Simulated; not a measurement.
# Phonons of YGa2 in the AlB2-type structure

Level of theory: DFT, PBEsol, scalar-relativistic, no spin polarisation; plane waves to 420 eV with PAW datasets, Gaussian smearing of 0.15 eV. The datasets are the program's generated set soft_2.

```
Y Ga
1.0
     4.16091    0.00000    0.00000
    -2.08046    3.60345    0.00000
     0.00000    0.00000    4.04373
Y Ga
1 2
Cartesian
  0.0000 0.0000 0.0000
  0.0000 2.4023 2.0219
  2.0805 1.2012 2.0219
```

The start was a prototype's sites filled with these elements; the Crystallography Open Database holds the compound in this structure.

Force constants come from finite displacements in a 2×2×2 supercell (the unit cell's 10×10×8 k-mesh, folded to it); the long-range dipole term is not included. Points in reciprocal vectors of this cell: Γ = (0.000, 0.000, 0.000), M = (0.500, 0.000, 0.000), K = (0.333, 0.333, 0.000), A = (0.000, 0.000, 0.500), L = (0.500, 0.000, 0.500), H = (0.333, 0.333, 0.500).

Frequencies at the named points (cm⁻¹, imaginary ones negative):
| point | ω (cm⁻¹) |
| --- | --- |
| Γ | 0 0 0 30 144 155 155 279 279 |
| M | 72 89 93 113 126 136 194 239 279 |
| K | 84 84 108 117 117 137 216 216 279 |
| A | 33 96 96 116 135 135 174 278 278 |
| L | 72 74 96 126 133 142 188 250 273 |
| H | 73 73 106 128 128 143 211 211 284 |

(1) Is the structure dynamically stable along this path, and where does the spectrum end?

(2) What does the harmonic approximation give for the vibrational free energy, entropy and heat capacity?

Answers:

(1) Yes: no branch is imaginary beyond numerical noise. The highest frequency is 284 cm⁻¹, at H. Points that don't fit the supercell are interpolated.

(2) Zero-point energy 27.4 meV/atom.
```csv
T (K),F_vib (meV/atom),S (J/K per mole of atoms),C_V (J/K per mole of atoms)
100,21.9,13.9,17.3
200,-0.3,27.9,22.4
300,-34.3,37.2,23.7
400,-76.6,44.1,24.2
500,-125.3,49.6,24.5
600,-179.1,54.1,24.6
700,-237.1,57.9,24.7
800,-298.8,61.2,24.8
900,-363.8,64.1,24.8
1000,-431.6,66.7,24.8
```

The highest mode, 284 cm⁻¹, is worth 410 K. At 300 K the heat capacity has reached 95 % of the classical limit 3R = 24.9 J/K per mole of atoms: a mode at k_BT already holds 92 % of its classical share, and one at 1.5 k_BT 83 %.

The crystal is a metal or nearly so; low and unstable modes depend on mesh and smearing.

Run time: 3.6 min on 4 threads of Arm Neoverse V2, on a shared host, peak memory 4.2 GiB.
